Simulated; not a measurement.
# Na2Te: the cell at several levels of theory

An exercise on one series of results from a longer session: the logs are not shown, and one member is left open.

Program: an electronic-structure code. PAW datasets, plane waves, zero pressure. Spin-unpolarised throughout; all numbers are computed.

## The system as given

It is cubic, Fm-3m (No. 225); a = 7.048 Å in the conventional setting, 29.18 Å³ an atom. Near Te stand 8 Na at 3.05 Å; near Na stand 4 Te at 3.05 Å.

Coordinates:

```cif
data_structure
_symmetry_space_group_name_H-M 'Fm-3m'
_symmetry_Int_Tables_number 225
_cell_length_a 7.0485
_cell_length_b 7.0485
_cell_length_c 7.0485
_cell_angle_alpha 90.000
_cell_angle_beta 90.000
_cell_angle_gamma 90.000
_cell_volume 350.18
loop_
_atom_site_label
_atom_site_type_symbol
_atom_site_symmetry_multiplicity
_atom_site_Wyckoff_symbol
_atom_site_fract_x
_atom_site_fract_y
_atom_site_fract_z
_atom_site_occupancy
Te1 Te 4 a 0.00000 0.00000 0.00000 1
Na1 Na 8 c 0.25000 0.75000 0.75000 1
```

Set-up of the first run:

Input file input.yaml:

```yaml
crystal:
  lattice:
    - [0.0, 3.5242476568, 3.5242476568]
    - [3.5242476568, 0.0, 3.5242476568]
    - [3.5242476568, 3.5242476568, 0.0]
  atoms:
    - { symbol: Te, position: [0.0, 0.0, 0.0] }
    - { symbol: Na, position: [0.25, 0.25, 0.25] }
    - { symbol: Na, position: [0.75, 0.75, 0.75] }
kpoints:
  mp_grid: { grid: [6, 6, 6] }
hamiltonian:
  xc: pbe
scf:
  occupations: { method: fermi_dirac, width: 0.02 }
relax:
  f_tol: 0.005
  cell: {}
```

Run with:

```bash
$ dft run input.yaml --threads 2 --pin off --max-ram 2211MiB --backend cpu --events-out ev --progress --plain --runs-dir out
```

Steps of the session up to this table: Relaxation with PBE; Relaxation with r2SCAN; Relaxation with PBEsol; LDA: cell and atoms; HSE06: cell and atoms.

One table of the session follows, with a row left open; its other results are not shown here.

| level | a (Å) | volume (Å³/atom) |
| --- | --- | --- |
| PBE | 7.331 | 32.838 |
| r2SCAN | 7.278 | 32.128 |
| PBEsol | 7.245 | 31.685 |
| LDA | ? | ? |
| HSE06 | 7.285 | 32.216 |

**Question.** Estimate the row for LDA.

As computed: a (Å): 7.112; volume (Å³/atom): 29.975. In the column «a (Å)» it is the lowest.

The first relaxation changed the volume by +12.5 % from the start. The volume runs from LDA (least) to PBE (most), a spread of 9.6 %, or 3.1 % in length if all axes shared it alike. The meshes differ: PBE 6×6×6, r2SCAN 6×6×6, PBEsol 6×6×6, LDA 6×6×6, HSE06 4×4×4.

Wall times with 3 atoms in the input: PBEsol relaxation, 4.9 s; LDA relaxation, 5.7 s; PBE relaxation, 6.1 s; r2SCAN relaxation, 13 s; HSE06 relaxation, 47 s. They ran on 2 threads of Arm Neoverse V1. Each time covers all that its run computed. The hosts were shared, and the program was a development build.
